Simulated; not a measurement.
The calculation used DFT PBE, scalar-relativistic, plane waves, PAW. Settings: cutoff 420 eV, Γ-centred meshes spaced at most about 0.3 Å⁻¹, and about 0.25 Å⁻¹ or finer for metals (2π included), Gaussian smearing. No spin polarisation.

Each guess is relaxed in cell and atoms at zero pressure, on a coarse mesh first where it starts far from rest and then on a converged one. The steps can't lower the symmetry of the start, but it can rise. Energies are static (0 K, no zero-point motion).

Two unrelaxed guesses for Si₂C₃:

Guess 1.

```
CELL_PARAMETERS angstrom
6.55048 0.00000 0.00000
0.00000 6.55048 0.00000
0.00000 0.00000 3.67128
ATOMIC_POSITIONS crystal
Si 0.10905 0.60905 0.00000
Si 0.39095 0.10905 0.00000
Si 0.60905 0.89095 0.00000
Si 0.89095 0.39095 0.00000
C 0.17595 0.32405 0.50000
C 0.32405 0.82405 0.50000
C 0.82405 0.67595 0.50000
C 0.67595 0.17595 0.50000
C 0.00000 0.00000 0.00000
C 0.50000 0.50000 0.00000
```

Guess 2.

```
CELL_PARAMETERS angstrom
3.85600 0.00000 0.00000
-1.92800 3.33939 0.00000
0.00000 0.00000 6.15132
ATOMIC_POSITIONS crystal
Si 0.33333 0.66667 0.16483
Si 0.66667 0.33333 0.83517
C 0.33333 0.66667 0.58028
C 0.66667 0.33333 0.41972
C 0.00000 0.00000 0.00000
```

Question: Do they relax into the same structure? If not, which is lower?

Answer: No. Guess 2 ends lower, by 1.09 eV/atom. Guess 1: P4/mbm at 15.8 Å³/atom → P4/mbm at 9.1 Å³/atom; Guess 2: P-3m1 at 15.8 Å³/atom → P-3m1 at 8.8 Å³/atom. Counting C atoms around Si (those within 1.25 times the shortest such distance or 1.15 times the sum of covalent radii, 1.27 where that leaves under three), the end of guess 1 and the end of guess 2 both have Si 4. The end of guess 2 holds C–C nets (shortest 1.63 Å); in the end of guess 1 the shortest C–C distance is 2.52 Å. End of guess 1. Conventional cell: a = 5.582 Å, c = 2.921 Å. Si has 2 C at 1.91 Å and 2 C at 2.08 Å; C on a site of symmetry m2m has 2 Si at 1.91 Å; around C on a site of symmetry 4/m lie 4 Si at 2.08 Å. End of guess 2. Conventional cell: a = 2.719 Å, c = 6.861 Å. Around Si lie 4 C at 1.97–2.02 Å; C on a site of symmetry 3m is surrounded by 3 C at 1.63 Å and 1 Si at 2.02 Å; C on a site of symmetry -3m has 6 Si at 1.97 Å.

Ends held by symmetry can be saddle points. Neither end is the lowest form computed: that has Si and C ordered on diamond sites, space group R3m (No. 160) and lies 0.69 eV/atom below the better end. Even the lowest of the cells shown lies +0.84 eV/atom against the elements. Some types were kept out of the candidates beforehand, so the set may lack a known form.
